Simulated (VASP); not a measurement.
Wanted: the native input for a VASP 6.6.1 run.

```yaml
Task: relaxation of cell and atoms
Functional: PBE
Potentials_or_basis: VASP PAW PBE potentials, release 64 (Mg, Se)
Cutoff: 520 eV
k_mesh: 3 × 3 × 3
Occupations: gaussian, width 0.15 eV
Spin: no spin polarisation
Further_INCAR_settings: PREC = Normal; ALGO = Fast; EDIFF = 0.0001; IBRION = 2; EDIFFG = -0.08; NSW = 24; ISIF = 3
```

The structure of MgSe2 lies in POSCAR:

```
MgSe2
1.0
    5.5912296900      0.0000000000      0.0000000000
    0.0000000000      5.5912296900      0.0000000000
    0.0000000000      0.0000000000      5.5912296900
Mg Se
2 4
Direct
    0.0000000000      0.0000000000      0.0000000000
    0.5000000000      0.5000000000      0.5000000000
    0.7500000000      0.7500000000      0.7500000000
    0.2500000000      0.2500000000      0.7500000000
    0.2500000000      0.7500000000      0.2500000000
    0.7500000000      0.2500000000      0.2500000000
```

The cell was built by a generator and needn't be a form met in nature.

One way to write it, as run:

INCAR

```
SYSTEM = MgSe2
PREC = Normal
ENCUT = 520
EDIFF = 1E-4
ISMEAR = 0
SIGMA = 0.15
LREAL = .False.
LASPH = .True.
NELM = 60
ALGO = Fast
ISIF = 3
LWAVE = .False.
LCHARG = .False.
GGA = PE
IBRION = 2
NSW = 24
EDIFFG = -0.08
```

KPOINTS

```
regular mesh
0
Gamma
  3 3 3
  0 0 0
```

Potentials or basis: VASP PAW PBE potentials, release 64 (Mg, Se).

The run is started by

```console
$ cat potpaw_PBE.64/Mg/POTCAR potpaw_PBE.64/Se/POTCAR > POTCAR
$ mpirun -np 1 vasp_std > vasp.out
```

It gave:

```
Relaxed volume                         : 31.46 Å³/atom
Relaxed cell                           : a = 5.736 Å, b = 5.736 Å, c = 5.736 Å, α = 90.00°, β = 90.00°, γ = 90.00°
Space group after relaxing (to 0.05 Å) : Pn-3m (No. 224)
Energy gained by relaxing              : 20.7 meV/atom
Ionic steps                            : 2
Pressure after relaxing                : 0.4 GPa
Band gap on the k mesh                 : none (metal or under the smearing width)
```

Caveat: the k mesh is coarse (spacing up to 0.37 Å⁻¹), so the values aren't converged.

It took 11 s on 1 thread of Intel(R) Xeon(R) 6975P-C (Granite Rapids), with other jobs on the host, peak memory 0.18 GiB.
